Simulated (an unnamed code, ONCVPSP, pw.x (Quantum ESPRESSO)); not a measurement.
## gallium: does the ONCV potential hold in the solid?

- Element: gallium (Ga)
- Generator: ONCVPSP 4.0.1.1 (patched build)
- Type: optimised norm-conserving Vanderbilt (ONCV)
- Functional: PBE
- Relativity: scalar-relativistic
- Frozen core: [Ar] 3d10
- Valence charge: 3
- Reference configuration: 4s2 4p1
- Partial waves: 4s: rc 2.00 bohr, ncon 4, nbas 9, qcut 2.9 1/bohr, 3 projectors, debl 3.5 Ha; 4p: rc 2.25 bohr, ncon 3, nbas 6, qcut 3.1 1/bohr, 2 projectors, debl 3 Ha; d scattering state at 0.4 Ha: rc 2.25 bohr, ncon 3, nbas 7, qcut 5 1/bohr, 2 projectors, debl 3.6 Ha
- Local potential: polynomial inside 1.45 bohr (lpopt 5, dvloc0 1 Ha)
- Core correction: none

Atomic tests: cutoffs needed: 19 Ha and 56 Ha (the cutoffs (Ha) at which the residual kinetic energy of the hardest occupied pseudo-wave falls to 1 and 0.1 mHa per electron) The cutoffs count occupied waves only; projector 3 of the s channel, the hardest unoccupied one, needs 70 Ha at the loose tolerance.; ghost test: no bound ghost flagged; GHOST(+) flagged for s at 299.7 eV; largest excitation error: +81 meV (all-electron minus pseudo) for 4s0 4p3, out of 4 test configurations.

Crystal test: bcc Ga in pw.x 7.5, no spin, 14³ k-points, Fermi–Dirac smearing 0.01 Ry, cutoffs 130/520 Ry. The reference is all-electron LAPW (unnamed code) with the same functional, mesh and smearing; V0 and B0 come from Birch–Murnaghan fits to the pressures at five volumes. Errors are pseudo minus all-electron; Δ is the rms difference of the E(V) curves that follow from these fits, minima aligned, over ±6 % about the mean V0. Mesh and smearing are coarse, so the numbers serve the comparison and aren't converged zero-temperature values; the lattice is a test structure that the element need not adopt.

| V (Å³/atom) | P all-electron (GPa) | P pseudo (GPa) |
| --- | --- | --- |
| 18.452 | 2.00 | -0.17 |
| 18.937 | 0.61 | -1.43 |
| 19.423 | -0.57 | -2.51 |
| 19.909 | -1.57 | -3.42 |
| 20.394 | -2.44 | -4.20 |

All-electron: a0 = 3.373 Å (V0 = 19.18 Å³/atom), B0 = 46.6 GPa.

Pseudopotential: mean pressure error (GPa): -1.95. The pressure does not cross zero within the volumes sampled, so no fit is given. This is a poor potential for the solid.

**Question.** At the middle volume, how do free energy and pressure move when the wave cutoff is lowered (ecutrho kept at four times it)?

**Answer.**

| cutoff (Ry) | shift of F (meV/atom) | shift of P (GPa) |
| --- | --- | --- |
| 58 | +32.0 | -0.18 |
| 78 | +18.3 | -0.03 |
| 104 | +9.2 | -0.39 |

The run at the middle volume (104 k-points, 5 iterations) took about 33 s on one core of a shared host (Neoverse-V2, 96 threads, 742 GiB, load 85).
